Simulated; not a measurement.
## MgSe: a prediction, then the measurements

Method: DFT PBE, scalar-relativistic, plane waves, PAW.

Plane waves to 420 eV, a k mesh through Γ of 8×8×8 on the computed 2-atom cell and Gaussian smearing (0.02 eV); no spin polarisation.

Relaxed structure:

```yaml
crystal:
  lattice:
    - [0.00000, 2.75416, 2.75416]
    - [2.75416, 0.00000, 2.75416]
    - [2.75416, 2.75416, 0.00000]
  atoms:
    - { symbol: Mg, position: [0.00000, 0.00000, 0.00000] }
    - { symbol: Se, position: [0.50000, 0.50000, 0.50000] }
```

| Quantity | Value |
| --- | --- |
| Space group | Fm-3m (No. 225) |
| Volume per atom | 20.89 Å³ |
| Formation energy from the elements' standard states (uncorrected) | -1.241 eV/atom |
| Kohn–Sham band gap | 1.77 eV, indirect from Γ to X |
| Orbital (Löwdin) character of the top 1 eV of the valence band | Se 4p 97 % |
| Orbital (Löwdin) character of the lowest 1 eV of the conduction band | Mg 3s 77 %, Se 4p 9 %, unprojected 10 % |
| Electron masses at the edge by direction of the standard setting (m_e; one valley, along these axes only; no spin-orbit coupling) | x: 0.48; y: 0.24; z: 0.24 |
| Hole masses at the edge by direction of the standard setting (m_e; one valley, along these axes only; no spin-orbit coupling) | x: 0.82, 0.82, 0.16; y: 0.82, 0.82, 0.16; z: 0.82, 0.82, 0.16 |
| Bader charge by site (e) | Mg (1 in the cell) 1.64, Se (1 in the cell) -1.64 |

**Against measurements.**

Against the measured lattice constant a of MgSe, 5.451 Å (a printed reference work (textbook)), the calculated 5.508 Å is off by +1.1 %. The calculation is for 0 K without zero-point motion.

The cell was reached from a generator's guess, though it ends in a space group that the Crystallography Open Database lists for this formula. Kohn–Sham gaps at this level usually fall short of measured ones. Löwdin shares on free-atom orbitals overweight diffuse shells in the empty bands.

Wall times with 2 atoms in the input, where recorded: PBE cell relaxation, 5.5 s; PBE single point, 12 s. They ran on one thread of Arm Neoverse V1. Launch command: `dft run input.yaml --threads 1 --pin off --max-ram 2560MiB --backend cpu --events-out ev --progress --plain --runs-dir out`. The times give a sense of scale, and aren't a controlled comparison. The hosts were shared with other jobs. The program was a development build.
